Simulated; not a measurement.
## LaInRh, relaxation

Launch command:

```bash
dft run input.yaml --threads 2 --pin off --max-ram 3584MiB --backend cpu --events-out ev --progress --plain --runs-dir out
```

input.yaml:

```yaml
crystal:
  lattice:
    - [3.780939, 6.548779, 0.0]
    - [-3.780939, 6.548779, 0.0]
    - [0.0, 0.0, 3.911248]
  atoms:
    - { symbol: Rh, position: [0.0, 0.0, 0.5] }
    - { symbol: In, position: [0.245, 0.755, 0.0] }
    - { symbol: In, position: [0.755, 0.0, 0.0] }
    - { symbol: In, position: [0.0, 0.245, 0.0] }
    - { symbol: La, position: [0.585, 0.415, 0.5] }
    - { symbol: La, position: [0.415, 0.0, 0.5] }
    - { symbol: La, position: [0.0, 0.585, 0.5] }
    - { symbol: Rh, position: [0.3333, 0.3334, 0.0] }
    - { symbol: Rh, position: [0.6667, 0.6666, 0.0] }
  symmetry: { tolerance: 0.0003 }
kpoints:
  mp_grid: { grid: [5, 5, 9], shift: [0, 0, 0] }
magnetization:
  spin_polarized: false
scf:
  occupations: { method: fermi_dirac }
  lower_state_search: "off"
hamiltonian:
  pseudopotentials: { kind: paw }
  xc: pbe
basis:
  ecutwfc: 420
  fft_grid_basis: typed
relax:
  max_steps: 60
output:
  forces: true
  stress: true
  eigenvalues: true
  bader: true
  populations: true
  elf: true
  write_potential: true
  volumetric_format: npy
  dos:
    e_range: [-12, 8]
    de: 0.05
    projected: { site_lists: { In: [In], La: [La], Rh: [Rh] } }
checkpoint:
  read: saved_state
```

Origin of the cell: a known structure type with other elements, at an estimated volume, so it need not be a known compound.

The smearing width isn't typed, so it takes its default of 0.1 eV.

The saved state is a converged single point of the same cell.

Excerpt of the output:

```
SCF iter   1: F=—  HF=-54758.490117 eV  Δρ=1.34e-3  dr2=4.35e-3
SCF iter   2: F=—  HF=-54758.489945 eV  Δρ=7.20e-4  dr2=1.54e-3
SCF iter   3: F=—  HF=-54758.489733 eV  Δρ=1.64e-4  dr2=1.40e-4
SCF iter   4: F=—  HF=-54758.489697 eV  Δρ=4.75e-5  dr2=5.31e-6
SCF iter   5: F=—  HF=-54758.489727 eV  Δρ=1.66e-5  dr2=8.28e-7
SCF iter   6: F=-54758.489727 eV  HF=-54758.489727 eV  Δρ=4.13e-6  dr2=5.14e-8
relax step   1: F+E_penalty+E_count = -54758.489727 eV  Δ(F+E_penalty+E_count) = +0.000e0 eV  max|allowed force component| = 2.996e-1 eV/Å  Δτ_max = 0.0000 Å  (6 SCF iters, accepted)
relax step   2: F+E_penalty+E_count = -54758.491290 eV  Δ(F+E_penalty+E_count) = -1.563e-3 eV  max|allowed force component| = 3.103e-1 eV/Å  Δτ_max = 0.0614 Å  (6 SCF iters, dr2 threshold 5.61e-6 eV, accepted)
relax step   3: F+E_penalty+E_count = -54758.504513 eV  Δ(F+E_penalty+E_count) = -1.322e-2 eV  max|allowed force component| = 4.342e-2 eV/Å  Δτ_max = 0.0246 Å  (6 SCF iters, dr2 threshold 6.02e-6 eV, accepted)
relax step   4: F+E_penalty+E_count = -54758.504935 eV  Δ(F+E_penalty+E_count) = -4.214e-4 eV  max|allowed force component| = 2.938e-3 eV/Å  Δτ_max = 0.0063 Å  (6 SCF iters, dr2 threshold 1.18e-7 eV, accepted)
relax step   5: F+E_penalty+E_count = -54758.504935 eV  Δ(F+E_penalty+E_count) = -2.336e-9 eV  max|allowed force component| = 2.915e-3 eV/Å  Δτ_max = 0.0000 Å  (6 SCF iters, accepted)
SCF 5 converged in 6 iterations: F = -54758.504935 eV  dr2 = 4.64e-14
SCF converged after 6 iterations
Free energy (F): -54758.504935 eV
Harris-Foulkes:  -54758.504935 eV  (|F-HF|=1.46e-11)
Internal energy: -54758.293005 eV  (E = F + TS)
E sigma→0 (E₀):  -54758.398970 eV
Entropy (-TS):   -0.211930 eV (-23.548 meV/atom)
Fermi energy:    15.403331 eV
--- Per-component energies (eV) ---
  E_band       = -421.134186
  E_kinetic    = 3053.018995
  E_local      = -10544.902668  (includes V_loc(G=0)·N_el)
  E_nonlocal   = 2459.998925
  E_hartree    = 4060.262586
  E_xc         = -1741.223666
  E_vxc        = -1591.735015  (∫ρ·V_xc dr)
  E_paw        = -39477.388359  (= ΣΔE_a)
  E_vpaw       = -1918.042328  (= ΣTr[D̂ρ^β])
  E_aug_tail   = 0.002730  (compensation charges beyond the density's cutoff)
  E_ewald      = -12568.061549
  E_smearing   = -0.211930  (= −TS)
  Σ components = -54758.504935   (vs F -54758.504935, Δ=0.00e0)
--- Forces (eV/Å), atoms counted from 1 ---
  atom   1  Rh     0.000000     0.000000     0.000000
  atom   2  In    -0.000917    -0.000000     0.000000
  atom   3  In     0.000459     0.000794     0.000000
  atom   4  In     0.000459    -0.000794     0.000000
  atom   5  La    -0.002915     0.000000     0.000000
  atom   6  La     0.001458     0.002525     0.000000
  atom   7  La     0.001458    -0.002525     0.000000
  atom   8  Rh    -0.000000     0.000000     0.000000
  atom   9  Rh    -0.000000    -0.000000     0.000000
  max |Σ_I F_I| component: 4.76e-17 eV/Å
--- Stress (GPa, compression-positive) ---
        8.888710       0.000000       0.000000
        0.000000       8.888710       0.000000
        0.000000       0.000000      11.021509
  P = ⅓ Tr σ = 9.5996 GPa (95.996 kbar)
--- Relaxed structure (5 steps of the walk, 5 accepted, 0 SCFs on fresh bases) ---
  F+E_penalty+E_count = -54758.504935 eV   max|allowed force component| = 2.915e-3 eV/Å
  atoms:
    - { symbol: Rh, position: [0.0, -1.544e-19, 0.5] }
    - { symbol: In, position: [0.249597, 0.750403, 0.0] }
    - { symbol: In, position: [0.750403, 0.0, 0.0] }
    - { symbol: In, position: [0.0, 0.249597, 0.0] }
    - { symbol: La, position: [0.587753, 0.412247, 0.5] }
    - { symbol: La, position: [0.412247, -5.551e-17, 0.5] }
    - { symbol: La, position: [1.110e-16, 0.587753, 0.5] }
    - { symbol: Rh, position: [0.333333, 0.333333, 0.0] }
    - { symbol: Rh, position: [0.666667, 0.666667, 0.0] }
--- Löwdin populations: 9 sites ---
  site symbol       q [e]
     0     Rh     16.9130
     1     In     13.0919
     2     In     13.0919
     3     In     13.0919
     4     La     10.9115
     5     La     10.9115
     6     La     10.9115
     7     Rh     16.9251
     8     Rh     16.9251
  spilling = 0.001842 (of n_electrons = 123.000000)
--- Bader charges: 9 sites ---
  site symbol  charge [e]  shift [e]
     0     Rh     -1.1343     0.0008
     1     In     -0.0065     0.0003
     2     In     -0.0064     0.0003
     3     In     -0.0064     0.0003
     4     La      1.2323     0.0000
     5     La      1.2323     0.0000
     6     La      1.2323     0.0000
     7     Rh     -1.2716     0.0000
     8     Rh     -1.2716     0.0000
  estimated error of the sums over rays = 8.2e-4 e
```

Before:

Space group P-62m (No. 189); the run's cell has a = 7.562 Å, b = 7.562 Å, c = 3.911 Å, α = 90.00°, β = 90.00°, γ = 60.00°. Shortest distances: In–Rh 2.69 Å, La–Rh 3.00 Å, In–In 3.21 Å, In–La 3.23 Å.

The relaxed structure.

Space group P-62m (No. 189); the run's cell has a = 7.562 Å, b = 7.562 Å, c = 3.911 Å, α = 90.00°, β = 90.00°, γ = 60.00°. Shortest distances: In–Rh 2.72 Å, La–Rh 3.00 Å, In–La 3.22 Å, In–In 3.27 Å.

* Free energy lowered by: 1.7 meV/atom
* Final pressure: 9.60 GPa
* Relaxation steps listed: 5

Caveats: no moments, though an odd count or open d shells may carry them; no spin-orbit coupling, though heavy elements are present; the SCF threshold is looser than advised for a stress; the relaxation held the start's symmetry, so the end may be a saddle point.

Time: 73 s on 2 threads of Intel(R) Xeon(R) 6975P-C (Granite Rapids), with other jobs on the host, peak memory 0.73 GiB, from a saved density.
